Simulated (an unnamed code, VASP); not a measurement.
## Two plane-wave programs on Nb2As

```xyz
3
Lattice="0.0000 3.0597 3.0597 3.0597 0.0000 3.0597 3.0597 3.0597 0.0000" Properties=species:S:1:pos:R:3 pbc="T T T"
Nb    1.5299    1.5299    1.5299
Nb    4.5896    4.5896    4.5896
As    3.0597    3.0597    3.0597
```

Alike in both runs: task relaxation of cell and atoms; functional PBE; k mesh 14 × 14 × 14; occupations gaussian, width 0.1 eV; no spin polarisation.

|  | VASP | unnamed code |
| --- | --- | --- |
| version | VASP 6.6.1 | unnamed code |
| potentials or method | VASP PAW PBE potentials, release 64 (Nb_sv, As) | scalar-relativistic, plane waves, PAW |
| plane-wave cutoff (eV) | 600 | 420 |
| valence electrons in the cell | 31 | 41 |

|  | VASP | unnamed code | unnamed code less VASP |
| --- | --- | --- | --- |
| gap on the k mesh at the Fermi level, each at its own relaxed structure (eV) | none | none | - |
| relaxed volume (Å³/atom) | 19.08 | 19.08 | +0.002 |
| relaxed cell length with the largest relative difference (Å) | 4.326 | 4.326 | +0.0001 |

A gap of «none» marks a metal or a gap that the smearing closes. The two sets of potentials don't hold the same shells in valence.

Time and hardware:

- unnamed code: 31 s of wall time on 1 thread of an Arm Neoverse V2, started by `dft run input.yaml --threads 1 --pin off --max-ram 2048MiB --backend cpu --events-out ev --progress --plain --runs-dir out`.

Each run was timed once on a shared host, so it is rough. The unnamed code's time covers its whole relaxation, of 4 steps. The unnamed code was a development build.
